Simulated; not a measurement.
**YbPd (CsCl type): zero-pressure volume and bulk modulus with r²SCAN + D4**

The task here is to estimate one member of a computed series from the others.

Program: an electronic-structure code. Level of theory: DFT r²SCAN + D4, scalar-relativistic, plane waves, PAW. These are calculated values, not measurements.

1 further run of the same task is left out (it didn't finish).

## The system as given

It takes space group Pm-3m (No. 221, cubic). Conventional cell: a = 3.447 Å, b = 3.447 Å, c = 3.447 Å, α = 90.00°, β = 90.00°, γ = 90.00°. Around Yb (site symmetry m-3m) lie 8 Pd at 2.99 Å. Around Pd (site symmetry m-3m) lie 8 Yb at 2.99 Å.

Structure file:

```cif
data_structure
_symmetry_space_group_name_H-M 'Pm-3m'
_symmetry_Int_Tables_number 221
_cell_length_a 3.4470
_cell_length_b 3.4470
_cell_length_c 3.4470
_cell_angle_alpha 90.000
_cell_angle_beta 90.000
_cell_angle_gamma 90.000
_cell_volume 40.96
loop_
_atom_site_label
_atom_site_type_symbol
_atom_site_symmetry_multiplicity
_atom_site_Wyckoff_symbol
_atom_site_fract_x
_atom_site_fract_y
_atom_site_fract_z
_atom_site_occupancy
Yb1 Yb 1 a 0.00000 0.00000 0.00000 1
Pd1 Pd 1 b 0.50000 0.50000 0.50000 1
```

An earlier run on this cell at PBE gave 3.93 GPa at 20.478 Å³/atom (8×8×8 mesh), a metal on this mesh. The cell is compressed at this level.

The first run:

Contents of input.yaml:

```yaml
crystal:
  lattice:
    - [3.4470001228, 0.0, 0.0]
    - [0.0, 3.4470001228, 0.0]
    - [0.0, 0.0, 3.4470001228]
  atoms:
    - { symbol: Yb, position: [0.0, 0.0, 0.0] }
    - { symbol: Pd, position: [0.5, 0.5, 0.5] }
basis:
  ecutwfc: 500
  ecutrho_ratio: 4
kpoints:
  mp_grid: { grid: [8, 8, 8] }
hamiltonian:
  xc: r2scan
  dispersion: d4
scf:
  occupations: { method: gaussian, width: 0.05 }
output:
  forces: true
  stress: true
  eigenvalues: true
```

The run is started by

```
$ dft run input.yaml --threads 4 --pin off --max-ram 6144MiB --backend cpu --events-out ev --progress --plain --runs-dir out
```

Among the steps run: At the given cell; Stepping to 20.560 Å³/atom; Stepping to 20.607 Å³/atom; Volume × 0.98 of the new zero; Volume × 1.02 of the new zero; Volume × 0.96 of the new zero; Volume × 1.04 of the new zero.

One of the session's tables, all rows but one given; the rest of the session is left out.

It belongs to the step «Energy and pressure against volume». 

| volume (Å³/atom) | energy (meV/atom) | pressure (GPa) |
| --- | --- | --- |
| 19.782 | 8.35 | 3.53 |
| 20.194 | ? | ? |
| 20.607 | 0.00 | 0.00 |
| 21.019 | 2.10 | -1.50 |
| 21.431 | 7.84 | -2.84 |

Estimate the missing values for volume (Å³/atom) = 20.194.

Worked estimate for «energy (meV/atom)». A straight line through the neighbours (19.782, 8.35) and (20.607, 0.00) gives 8.35 + (0.00 − 8.35) × (20.194 − 19.782) / (20.607 − 19.782) = 4.18; a parabola fitted to 3 rows on both sides gives 2.09.

As computed: energy (meV/atom): 1.94; pressure (GPa): 1.66. In «energy (meV/atom)» the line misses by +2.24 and the parabola by +0.15.

Time and hardware: 8 of the runs behind this (inputs of 2 atoms) needed 0.68 to 2.5 s of wall time each (median 2.1 s), on 4 threads of Arm Neoverse V2. For example: PBE single point, 0.68 s. The hosts were shared with other jobs. The program was a development build.
